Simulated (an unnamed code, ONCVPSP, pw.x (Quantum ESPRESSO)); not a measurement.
**Ru (Z = 44): does the ONCV potential hold in the solid?**

* Element: ruthenium
* Generator: ONCVPSP 4.0.1.1 (patched build)
* Type: optimised norm-conserving Vanderbilt (ONCV)
* Functional: PBE
* Relativity: scalar-relativistic
* Frozen core: [Ar] 3d10
* Valence charge: 16
* Reference configuration: 4s2 4p6 4d7 5s0.5 (charge +0.5)
* Partial waves: 4s+5s: rc 1.75 bohr, ncon 4, nbas 7, qcut 5.1 1/bohr, 2 projectors; 4p: rc 1.65 bohr, ncon 4, nbas 7, qcut 6.2 1/bohr, 1 projector; 4d: rc 2.00 bohr, ncon 3, nbas 8, qcut 6.1 1/bohr, 1 projector
* Local potential: polynomial inside 1.10 bohr (lpopt 5, dvloc0 1 Ha)
* Core correction: Teter function, fcfact 5.25, rcfact 1.05

Atomic tests: cutoffs needed: 16 Ha and 35 Ha (the cutoffs (Ha) at which the residual kinetic energy of the hardest occupied pseudo-wave falls to 1 and 0.1 mHa per electron); ghost test: no bound ghost flagged; GHOST(+) flagged for s at 126.0 eV; largest excitation error: +6.8 meV (all-electron minus pseudo) for 4s2 4p6 4d6 5s2, out of 4 test configurations.

Crystal test: fcc Ru in pw.x 7.5, no spin, 15³ k-points, Fermi–Dirac smearing 0.01 Ry, cutoffs 85/340 Ry. The reference is all-electron LAPW (unnamed code) with the same functional, mesh and smearing; V0 and B0 come from Birch–Murnaghan fits to the pressures at five volumes. Errors are pseudo minus all-electron; Δ is the rms difference of the E(V) curves that follow from these fits, minima aligned, over ±6 % about the mean V0. Mesh and smearing are coarse, so the numbers serve the comparison and aren't converged zero-temperature values; the lattice is a test structure that the element need not adopt.

All-electron: a0 = 3.812 Å (V0 = 13.85 Å³/atom), B0 = 303.1 GPa.

Task: How far does the potential miss the all-electron equation of state?

Result: mean pressure error (GPa): -3.14; a0 (Å): 3.799; a0 error (%): -0.34; B0 error (%): +4.3; Δ (meV/atom): 9.4.

```json
{"V (Å³/atom)": "13.123", "P all-electron (GPa)": "18.67", "P pseudo (GPa)": "15.42"}
{"V (Å³/atom)": "13.469", "P all-electron (GPa)": "9.10", "P pseudo (GPa)": "5.90"}
{"V (Å³/atom)": "13.814", "P all-electron (GPa)": "0.83", "P pseudo (GPa)": "-2.32"}
{"V (Å³/atom)": "14.159", "P all-electron (GPa)": "-6.32", "P pseudo (GPa)": "-9.42"}
{"V (Å³/atom)": "14.505", "P all-electron (GPa)": "-12.49", "P pseudo (GPa)": "-15.51"}
```

Task: At the middle volume, how do free energy and pressure move when the wave cutoff is lowered (ecutrho kept at four times it)?

Result:

| cutoff (Ry) | shift of F (meV/atom) | shift of P (GPa) |
| --- | --- | --- |
| 38 | +43.5 | -0.16 |
| 51 | +20.0 | -0.13 |
| 68 | +8.4 | -0.12 |

Input at the middle volume:

```
&control
  calculation='scf', prefix='x', pseudo_dir='./', outdir='./tmp', tstress=.true., disk_io='low'
/
&system
  ibrav=0, nat=1, ntyp=1, ecutwfc=85, ecutrho=340, nbnd=16,
  occupations='smearing', smearing='fd', degauss=0.01
/
&electrons
  conv_thr=1e-09, mixing_beta=0.4, electron_maxstep=70
/
ATOMIC_SPECIES
Ru 1.0 Ru.UPF
CELL_PARAMETERS angstrom
  0.00000000 1.90442183 1.90442183
  1.90442183 0.00000000 1.90442183
  1.90442183 1.90442183 0.00000000
ATOMIC_POSITIONS crystal
Ru 0.0000 0.0000 0.0000
K_POINTS automatic
15 15 15 0 0 0
```

```bash
pw.x < Ru.scf.in > Ru.scf.out
```

Lines of the output:

```
Message from routine setup:
     using ibrav=0 with symmetry is DISCOURAGED, use correct ibrav instead
     lattice parameter (alat)  =       5.0895  a.u.
     unit-cell volume          =      93.2215 (a.u.)^3
     number of electrons       =        16.00
     number of Kohn-Sham states=           16
     kinetic-energy cutoff     =      85.0000  Ry
     charge density cutoff     =     340.0000  Ry
     scf convergence threshold =      1.0E-09
     Exchange-correlation= PBE
     number of k points=   120  Fermi-Dirac smearing, width (Ry)=  0.0100
     iteration #  1     ecut=    85.00 Ry     beta= 0.40
     total energy              =    -194.67529066 Ry
     estimated scf accuracy    <       0.64564129 Ry
     iteration #  2     ecut=    85.00 Ry     beta= 0.40
     total energy              =    -194.74769883 Ry
     estimated scf accuracy    <       0.02392205 Ry
     iteration #  3     ecut=    85.00 Ry     beta= 0.40
     total energy              =    -194.75210668 Ry
     estimated scf accuracy    <       0.00130168 Ry
     iteration #  4     ecut=    85.00 Ry     beta= 0.40
     total energy              =    -194.75221857 Ry
     estimated scf accuracy    <       0.00042130 Ry
     iteration #  5     ecut=    85.00 Ry     beta= 0.40
     total energy              =    -194.75225791 Ry
     estimated scf accuracy    <       0.00001932 Ry
     iteration #  6     ecut=    85.00 Ry     beta= 0.40
     total energy              =    -194.75226392 Ry
     estimated scf accuracy    <       0.00000440 Ry
     iteration #  7     ecut=    85.00 Ry     beta= 0.40
     total energy              =    -194.75226430 Ry
     estimated scf accuracy    <       0.00000011 Ry
     iteration #  8     ecut=    85.00 Ry     beta= 0.40
     total energy              =    -194.75226416 Ry
     estimated scf accuracy    <       0.00000052 Ry
     iteration #  9     ecut=    85.00 Ry     beta= 0.40
     total energy              =    -194.75226424 Ry
     estimated scf accuracy    <          8.5E-09 Ry
     iteration # 10     ecut=    85.00 Ry     beta= 0.40
     total energy              =    -194.75226423 Ry
     estimated scf accuracy    <          5.1E-09 Ry
     iteration # 11     ecut=    85.00 Ry     beta= 0.40
     total energy              =    -194.75226423 Ry
     estimated scf accuracy    <          1.3E-09 Ry
     iteration # 12     ecut=    85.00 Ry     beta= 0.40
     the Fermi energy is    23.1408 ev
!    total energy              =    -194.75226423 Ry
     estimated scf accuracy    <          3.5E-10 Ry
     smearing contrib. (-TS)   =      -0.00466579 Ry
     The total energy is F=E-TS. E is the sum of the following terms:
     one-electron contribution =     -34.43468131 Ry
     hartree contribution      =      28.65574056 Ry
     xc contribution           =     -25.89859923 Ry
     ewald contribution        =    -163.07005847 Ry
     convergence has been achieved in  12 iterations
          total   stress  (Ry/bohr**3)                   (kbar)     P=      -23.24
```

The run at the middle volume (120 k-points, 12 iterations) took about 66 s on one core of a shared host (Neoverse-N1, 64 threads, 124 GiB, load 60).
